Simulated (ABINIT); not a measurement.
The system is MgSe.

```
CELL_PARAMETERS angstrom
3.05410 0.00000 0.00000
0.00000 3.11211 0.00000
0.00000 0.00000 4.87711
ATOMIC_POSITIONS crystal
Mg 0.00000 0.00000 0.00000
Se 0.00000 0.50000 0.50000
```

The cell was built by a generator and needn't be a form met in nature.

- Program: ABINIT 10.8.3 (patched build)
- Task: single point
- Functional: PBE
- Potentials or basis: JTH PAW PBE v2.0
- Cutoff: 517 eV
- k mesh: 9 × 9 × 6
- Occupations: fermi-dirac, width 0.05 eV
- Spin: no spin polarisation

On this cell: pressure -0.4 GPa; largest force under 0.003 eV/Å; band gap on the k mesh none (metal or under the smearing width).

The same run follows on a disturbed copy (atoms moved at random, drawn with an rms of 0.05 Å):

```
CELL_PARAMETERS angstrom
3.05410 0.00000 0.00000
0.00000 3.11211 0.00000
0.00000 0.00000 4.87711
ATOMIC_POSITIONS crystal
Mg 0.99712 0.00447 0.99777
Se 0.00954 0.48768 0.49922
```

Question: What does the disturbed cell give?

Answer: The energy (extrapolated to zero smearing) moves by +0.4 meV/atom; pressure -0.4 GPa; largest force 0.031 eV/Å; band gap on the k mesh none (metal or under the smearing width).

Forces on the atoms (eV/Å):
```
Mg  -0.004 -0.028  0.012
Se   0.004  0.028 -0.012
```

Stress tensor (GPa, compression positive):
```
 1.63  0.00  0.00
 0.00  3.55 -0.02
 0.00 -0.02 -6.28
```

Timing: of two timed runs behind this (PBE single point; inputs of 2 atoms), the shorter needed 30 s of wall time and the longer 71 s, on one thread of Arm Neoverse V2. Launch command: `abinit run.abi > log 2>&1`. The hosts were shared with other jobs, which can slow a run.
